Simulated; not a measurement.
## Forms of As₃Se₂: one energy to predict

Theory: DFT PBE, scalar-relativistic, plane waves, PAW. Settings: cutoff 420 eV, Γ-centred meshes spaced at most about 0.3 Å⁻¹, and about 0.25 Å⁻¹ or finer for metals (2π included), Gaussian smearing. No spin polarisation.

Temperature and zero-point effects are left out. Rows are sorted by volume; energies count from the lowest form computed. Coordination counts Se atoms around As (those within 1.25 times the shortest such distance or 1.15 times the sum of covalent radii; a plus sign parts nearer from farther groups; the shortest distance is added where it is long for a bond; a slash parts the counts of unlike sites). The table shows 6 of 9 forms computed.

```
row   form    source  atoms         coordination  V (Å³/atom)  gap on mesh (eV)  ΔE (meV/atom)
  1  P-6m2  invented      5    As 5/6 from 3.0 Å         22.3                 0            536
  2   R-3m  invented      5    As 3 from 3.3 Å/6         22.8                 0             30
  3   R-3m  invented      5    As 3/6 from 3.9 Å         23.0                 0            122
  4   C2/m  invented      5               As 2/3         23.4                 0            261
  5   R-3c  invented     10               As 2+2         23.6                 0              ?
  6   C2/m  invented     10  As 2/2+1 from 3.7 Å         37.0              0.64              0
```

The cell of row 5:

```
As Se
1.0
     3.71303    2.14372    4.93355
    -3.71303    2.14372    4.93355
     0.00000   -4.28744    4.93355
As Se
6 4
Direct
  0.07486 0.42514 0.75000
  0.75000 0.07486 0.42514
  0.42514 0.75000 0.07486
  0.92514 0.57486 0.25000
  0.25000 0.92514 0.57486
  0.57486 0.25000 0.92514
  0.86582 0.86582 0.86582
  0.63418 0.63418 0.63418
  0.13418 0.13418 0.13418
  0.36582 0.36582 0.36582
```

Question: Estimate the missing energy, and say where the row ranks.

Answer: 0.52 eV/atom, which puts it above row 4 and below row 1. Counting Se atoms around As, row 5 has As 2+2 and the lowest form (row 6) has As 2/2+1 from 3.7 Å. The lowest form (row 6) holds As–As chains (shortest 2.47 Å); in row 5 the shortest As–As distance is 3.45 Å.

An observed structure of this formula, if there is one, may be missing.

For metals, differences of a few meV/atom aren't resolved. Weakly bound directions are ill-defined at this level, which has no dispersion term (C2/m at 37.0 Å³/atom, R-3m at 23.0 Å³/atom, C2/m at 23.4 Å³/atom), and this can change margins and order among such cells. Kohn–Sham gaps at this level usually fall short of measured ones. In R-3m at 22.8 Å³/atom, R-3m at 23.0 Å³/atom, C2/m at 23.4 Å³/atom, P-6m2 an odd number of electrons in the primitive cell allows no gap without spin; a larger cell or a magnetic state could open one. Cells relaxed within their symmetry can be saddle points. Some types were kept out of the candidates beforehand, so the set may lack a known form.

At 0.52 eV/atom, row 5 pays heavily for an arrangement that doesn't suit an arsenic-rich composition. With arsenic forming three covalent bonds and selenium two, As–Se bonds alone can't satisfy arsenic's valence here, so As–As bonds are needed. Row 6 supplies them in its chains, where 2.47 Å is a normal single-bond length, and it opens a gap. In row 5 the shortest As–As contact, 3.45 Å, is far too long for such a bond. Its cell holds an even number of electrons, so the missing gap isn't forced by electron count and probably reflects overlapping bands from unsatisfied valences.

Density doesn't set the order: compact row 2 lies only 30 meV/atom above the very open row 6, while the similarly compact row 1 is the highest. Dispersion would probably favour row 2 over row 6, so the preference for the chain form is not secure. Nor do these relative energies show whether any form would survive against separation into arsenic and a selenium-richer selenide.
